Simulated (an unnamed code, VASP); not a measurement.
## One calculation of CsI3, two programs

```
Cs I
1.0
    -3.74933    3.74933    3.74933
     3.74933   -3.74933    3.74933
     3.74933    3.74933   -3.74933
Cs I
1 3
Cartesian
  0.0000 0.0000 0.0000
  3.7493 0.0000 0.0000
  0.0000 3.7493 0.0000
  0.0000 0.0000 3.7493
```

Alike in both runs: task single point; functional PBE; k mesh 4 × 4 × 4; occupations gaussian, width 0.1 eV; no spin polarisation.

|  | VASP | unnamed code |
| --- | --- | --- |
| version | VASP 6.6.1 | unnamed code |
| potentials or method | VASP PAW PBE potentials, release 64 (Cs_sv, I) | scalar-relativistic, plane waves, PAW |
| plane-wave cutoff (eV) | 520 | 420 |
| valence electrons in the cell | 30 | 60 |

|  | VASP | unnamed code | unnamed code less VASP |
| --- | --- | --- | --- |
| gap on the k mesh at the Fermi level (eV) | none | none | - |
| pressure (GPa) | -0.2 | -0.2 | -0.01 |

A gap of «none» marks a metal or a gap that the smearing closes. With one functional, cell and mesh, what is left measures potentials, basis and numerics. The two sets of potentials don't hold the same shells in valence.

The runs have no spin-orbit coupling, so splittings on Cs, I are missing.

Time and hardware:

- unnamed code: 5.9 s of wall time on 1 thread of an Intel Xeon Platinum 8259CL (Skylake/Cascade Lake), started by `dft run input.yaml --threads 1 --pin off --max-ram 2048MiB --backend cpu --events-out ev --progress --plain --runs-dir out`.

Each run was timed once on a shared host, so it is rough. A run may also have computed things that aren't shown. The unnamed code was a development build.
